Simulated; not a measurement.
All numbers below come from an electronic-structure code, DFT PBE, scalar-relativistic, plane waves, PAW. All cells share a 420 eV cutoff and Γ-centred k meshes spaced about 0.3 Å⁻¹ or finer (0.25 for metals, 2π included). No spin polarisation.

Temperature and zero-point effects are left out.

Two relaxed structures of Lu3AlN4:

A.

```
CELL_PARAMETERS angstrom
1.63686 0.94504 10.58061
-1.63686 0.94504 10.58061
0.00000 -1.89009 10.58061
ATOMIC_POSITIONS crystal
Lu 0.50000 0.50000 0.50000
Lu 0.74549 0.74549 0.74549
Lu 0.25451 0.25451 0.25451
Al 0.00000 0.00000 0.00000
N 0.87719 0.87719 0.87719
N 0.12281 0.12281 0.12281
N 0.36869 0.36869 0.36869
N 0.63131 0.63131 0.63131
```

B.

```
CELL_PARAMETERS angstrom
-2.34228 2.34228 4.56410
2.34228 -2.34228 4.56410
2.34228 2.34228 -4.56410
ATOMIC_POSITIONS crystal
Lu 0.50000 0.50000 0.00000
Lu 0.25000 0.75000 0.50000
Lu 0.75000 0.25000 0.50000
Al 0.00000 0.00000 0.00000
N 0.00000 0.50000 0.50000
N 0.76682 0.76682 0.00000
N 0.50000 0.00000 0.50000
N 0.23318 0.23318 0.00000
```

Question: Which arrangement of the elements on these sites is preferred, and by what margin?

Answer: A is lower, by 71 meV/atom. The two share one framework of sites and differ in which element sits where. A has Lu and Al ordered on rock salt sites, space group R-3m (No. 166), 12.3 Å³/atom and a gap of 0.20 eV on its mesh; B has Lu and Al ordered on rock salt sites, space group I4/mmm (No. 139), 12.5 Å³/atom and a gap of 0.34 eV. Counting N atoms around Al and Lu (those within 1.25 times the shortest such distance or 1.15 times the sum of covalent radii; a plus sign parts nearer from farther groups), A has Lu 6, Al 6 and B has Lu 6, Al 2+4. In A, Lu on a site of symmetry -3m has 6 N at 2.35 Å; around Al lie 6 N at 2.20 Å and 6 Lu at 3.14 Å; N on its first site is surrounded by 6 Lu at 2.35 Å; 2 more sites not described. In B, Lu on a site of symmetry 4/mmm is surrounded by 6 N at 2.34–2.44 Å, 8 Lu at 3.27 Å and 4 Al at 3.31 Å; Al has 2 N at 2.13 Å, 4 N at 2.34 Å and 12 Lu at 3.27–3.31 Å; N on a site of symmetry mmm is surrounded by 4 Lu at 2.28–2.34 Å and 2 Al at 2.34 Å; 2 more sites not described. Both come from trial cells of a structure search.

Kohn–Sham gaps at this level usually fall short of measured ones. Small gaps are read on the mesh alone, and bands can cross between its points. Cells relaxed within their symmetry can be saddle points.

Time and hardware: of two of the runs behind this (PBE cell relaxation; inputs of 8 atoms), the shorter needed 3.8 min of wall time and the longer 7 min, on one thread of AMD EPYC 7R43 (Zen 3). Launch command: `dft run input.yaml --threads 1 --pin off --max-ram 2560MiB --backend cpu --events-out ev --progress --plain --runs-dir out`. The hosts were shared with other jobs. The program was a development build.
